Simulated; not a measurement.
The calculation used DFT PBE, scalar-relativistic, plane waves, PAW. Settings: cutoff 420 eV, Γ-centred meshes spaced at most about 0.3 Å⁻¹, and about 0.25 Å⁻¹ or finer for metals (2π included), Gaussian smearing. No spin polarisation in the final relaxations.

These are static total energies at zero pressure.

Two forms of LaTaO4 were relaxed alike.

A.

```cif
data_structure
_symmetry_space_group_name_H-M 'P4/mmm'
_symmetry_Int_Tables_number 123
_cell_length_a 3.3245
_cell_length_b 3.3245
_cell_length_c 8.4947
_cell_angle_alpha 90.000
_cell_angle_beta 90.000
_cell_angle_gamma 90.000
_cell_volume 93.89
loop_
_atom_site_label
_atom_site_type_symbol
_atom_site_symmetry_multiplicity
_atom_site_Wyckoff_symbol
_atom_site_fract_x
_atom_site_fract_y
_atom_site_fract_z
_atom_site_occupancy
La1 La 1 c 0.50000 0.50000 0.00000 1
Ta1 Ta 1 d 0.50000 0.50000 0.50000 1
O1 O 2 h 0.50000 0.50000 0.71779 1
O2 O 1 b 0.00000 0.00000 0.50000 1
O3 O 1 a 0.00000 0.00000 0.00000 1
```

B.

```cif
data_structure
_symmetry_space_group_name_H-M 'I4/mmm'
_symmetry_Int_Tables_number 139
_cell_length_a 5.9707
_cell_length_b 5.9707
_cell_length_c 12.1385
_cell_angle_alpha 90.000
_cell_angle_beta 90.000
_cell_angle_gamma 90.000
_cell_volume 432.73
loop_
_atom_site_label
_atom_site_type_symbol
_atom_site_symmetry_multiplicity
_atom_site_Wyckoff_symbol
_atom_site_fract_x
_atom_site_fract_y
_atom_site_fract_z
_atom_site_occupancy
La1 La 2 b 0.50000 0.50000 0.00000 1
Ta1 Ta 2 a 0.00000 0.00000 0.00000 1
O1 O 8 h 0.27333 0.27333 0.50000 1
```

Question: Which would you expect to be lower, and how large is the difference?

Answer: A is lower, by 263 meV/atom. A has space group P4/mmm (No. 123), 15.6 Å³/atom and no gap on its mesh; B has space group I4/mmm (No. 139), 36.1 Å³/atom and no gap. Counting O atoms around La and Ta (those within 1.25 times the shortest such distance or 1.15 times the sum of covalent radii; a plus sign parts nearer from farther groups), A has La 6, Ta 2+4 and B has La 4, Ta 4. Both come from invented guesses. The part of the Crystallography Open Database at hand lists LaTaO4 in space groups No. 14, 36, 61; no cell shown has one of them.

No dispersion correction is applied, so the spacing and binding between layers, chains or molecules are poorly described (I4/mmm), and this can change margins and order among such cells. Spin–orbit coupling, which can matter for Ta, is left out. Cells relaxed within their symmetry can be saddle points.

Run times: of two of the runs behind this (PBE cell relaxation; inputs of 6 atoms), the shorter needed 92 s of wall time and the longer 98 s, on one thread of AMD EPYC 7R13 (Zen 3). Launch command: `dft run input.yaml --threads 1 --pin off --max-ram 2560MiB --backend cpu --events-out ev --progress --plain --runs-dir out`. The hosts were shared, so the times are rough. The program was a development build.
